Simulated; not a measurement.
All numbers below come from DFT PBE, scalar-relativistic, plane waves, PAW, and for the lanthanide a 4f-in-core norm-conserving potential. All cells share a 690 eV cutoff and Γ-centred k meshes spaced at most about 0.3 Å⁻¹ (about 0.25 or finer for metals, 2π included). No spin polarisation.

Temperature and zero-point effects are left out.

Two relaxed structures of Sm3BRh:

1.

Space group Pm-3m (No. 221). a = 5.007 Å, b = 5.007 Å, c = 5.007 Å, α = 90.00°, β = 90.00°, γ = 90.00°
| atom | site | symmetry | x | y | z |
| --- | --- | --- | --- | --- | --- |
| Sm | 3c | 4/mm.m | 0.0000 | 0.5000 | 0.5000 |
| B | 1b | m-3m | 0.5000 | 0.5000 | 0.5000 |
| Rh | 1a | m-3m | 0.0000 | 0.0000 | 0.0000 |

2.

Space group P-6m2 (No. 187). a = 4.203 Å, b = 4.203 Å, c = 8.827 Å, α = 90.00°, β = 90.00°, γ = 120.00°
```csv
atom,site,symmetry,x,y,z
Sm,1a,-6m2,0.0000,0.0000,0.0000
Sm,2i,3m.,0.6667,0.3333,0.3139
B,1e,-6m2,0.6667,0.3333,0.0000
Rh,1d,-6m2,0.3333,0.6667,0.5000
```

Question: Which is lower in energy, and by how much?

Answer: They are level within the accuracy (4 meV/atom apart, with cell 2 the lower in these runs). Cell 1 has the antiperovskite type, space group Pm-3m (No. 221), 25.1 Å³/atom and no gap on its mesh; cell 2 has space group P-6m2 (No. 187), 27.0 Å³/atom and no gap. Counting Rh or Sm atoms around B (for each partner element, those within 1.25 times its shortest distance or 1.15 times the sum of covalent radii, where it is the nearest in units of that sum or under 1.3; a plus sign parts groups by distance over the sum of covalent radii), cell 1 has B 6 and cell 2 has B 3+2. Even the lower one lies +0.10 eV/atom against the reference forms of the elements (uncorrected), so neither is stable at this level. Both come from invented guesses.

The k mesh leaves some 4 meV/atom of noise in the energy of each metallic cell. Cells relaxed within their symmetry can be saddle points.

The lanthanide is trivalent by construction, without f bands, f moments or other valences.
